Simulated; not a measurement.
Structures of Y3Ti: which is lowest?

Plane-wave DFT with scalar-relativistic PAW potentials, cutoff 420 eV, Γ-centred meshes chosen by cell and gap, Gaussian smearing with energies taken to zero width. Every cell was relaxed (cell and atoms) in a run of its own, within the symmetry of its start. Functional: PBE.

Relaxed structures (starts from databases or built by putting these elements on another compound's sites):
A. Pm-3m, 4 atoms in the computed cell, a = 4.818 Å; sites (symmetry × multiplicity) Y 4/mm.m × 3, Ti m-3m × 1; start: built
B. I4/mmm, 4 atoms in the computed cell, a = 4.837 Å, c = 9.566 Å; sites (symmetry × multiplicity) Y -4m2 × 4 + 4/mmm × 2, Ti 4/mmm × 2; start: built
C. Pm-3n, 8 atoms in the computed cell, a = 6.157 Å; sites (symmetry × multiplicity) Y -4m.2 × 6, Ti m-3. × 2; start: built

**Question.** Rank them by energy. Could pressure change the order?

**Answer.**
| structure | group | E − E(lowest) (meV/atom) | V (Å³/atom) | gap on mesh (eV) |
| --- | --- | --- | --- | --- |
| A | Pm-3m | 0.0 | 27.97 | 0.00 |
| B | I4/mmm | 3.5 | 27.98 | 0.00 |
| C | Pm-3n | 220 | 29.18 | 0.00 |

A and B are level within the 5 meV/atom that separate runs leave open. The two lowest differ in volume by under 3 %, too little for a first-order estimate of what pressure does to that pair (other pairs aren't weighed here). Other structures may lie lower than all of these, and vibrations aren't counted.

Time and hardware: 3 timed runs behind this (PBE cell relaxation; inputs of 4 to 8 atoms) took 58 s to 2.2 min of wall time each, on one thread of Arm Neoverse N1 or Arm Neoverse V2. Launch command: `dft run input.yaml --threads 1 --pin off --max-ram 2560MiB --backend cpu --events-out ev --progress --plain --runs-dir out`. The hosts were shared with other jobs. The program was a development build.
